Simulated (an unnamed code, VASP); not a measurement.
**InAsH2: VASP beside the unnamed code**

Contents of INCAR:

```
SYSTEM = InAsH2
PREC = Accurate ; ENCUT = 520
EDIFF = 1E-7 ; ISMEAR = 0
SIGMA = 0.02 ; LREAL = .FALSE.
LASPH = .TRUE. ; NELM = 150
ALGO = Normal ; ISIF = 2
LWAVE = .FALSE. ; LCHARG = .FALSE.
MAGMOM = 0 0 0 0 0 0 0 0 0 0 0 0 ; LORBIT = 11
LSORBIT = .TRUE. ; GGA_COMPAT = .FALSE.
LORBMOM = .TRUE. ; LDIPOL = .TRUE.
IDIPOL = 3 ; DIPOL = 0.5 0.5 0.502
GGA = PE ; IVDW = 12
NBANDS = 34
```

KPOINTS

```
regular mesh
0
G
  9 9 1
  0 0 0
```

File POSCAR:

```
InAsH2
1.0
    4.3585721762      0.0000000000      0.0000000000
   -2.1792860881      3.7746342288      0.0000000000
    0.0000000000      0.0000000000     32.0000000000
In As H
1 1 2
Direct
    0.3333333333      0.6666666667      0.5135866398
    0.6666666667      0.3333333333      0.4866499114
    0.3333333333      0.6666666667      0.5677775863
    0.6666666667      0.3333333333      0.4391733624
```

Input for the unnamed code:

```yaml
crystal:
  lattice:
    - [4.3585721762, 0.0, 0.0]
    - [-2.1792860881, 3.7746342288, 0.0]
    - [0.0, 0.0, 32.0]
  atoms:
    - { symbol: In, position: [0.3333333333, 0.6666666667, 0.5135866398] }
    - { symbol: As, position: [0.6666666667, 0.3333333333, 0.4866499114] }
    - { symbol: H, position: [0.3333333333, 0.6666666667, 0.5677775863] }
    - { symbol: H, position: [0.6666666667, 0.3333333333, 0.4391733624] }
  periodic: [true, true, false]
basis:
  ecutwfc: 420
kpoints:
  mp_grid: { grid: [9, 9, 1] }
  band_path:
    path:
      - [0, 0, 0]
      - [0.5, 0, 0]
      - [0.333333333333, 0.333333333333, 0]
      - [0, 0, 0]
    npoints: 16
hamiltonian:
  xc: pbe
  dispersion: d3bj
scf:
  occupations: { method: gaussian, width: 0.02 }
output:
  forces: true
  stress: true
  eigenvalues: true
  populations: true
magnetization:
  noncollinear: true
  spin_orbit: true
```

Alike in both runs: task single point; functional PBE; dispersion D3(BJ); k mesh 9 × 9 × 1; occupations gaussian, width 0.02 eV; non-collinear spin, spin-orbit coupling.

```csv
,VASP,unnamed code
version,VASP 6.6.1,unnamed code
potentials or method,"VASP PAW PBE potentials, release 64 (In_d, As, H)","plane waves, PAW"
plane-wave cutoff (eV),520,420
valence electrons in the cell,20,30
```

The unnamed code gave:

- gap on the k mesh at the Fermi level (eV): 1.30
- least direct gap on the mesh (eV): 1.30
- rms of the force components (eV/Å): 0.003
- net moment per atom (μB): 0.00
- dispersion energy (meV/atom): -87.4

Task: What did VASP give for the same quantities?

Result: gap on the k mesh at the Fermi level (eV): 1.30; least direct gap on the mesh (eV): 1.30; rms of the force components (eV/Å): 0.033; net moment per atom (μB): 0.00; dispersion energy (meV/atom): -87.4.

Atom by atom the forces differ by 0.033 eV/Å (rms over components). With one functional, cell and mesh, what is left measures potentials, basis and numerics. The two sets of potentials don't hold the same shells in valence. The unnamed code warned: «k_point_list_ram_cut».
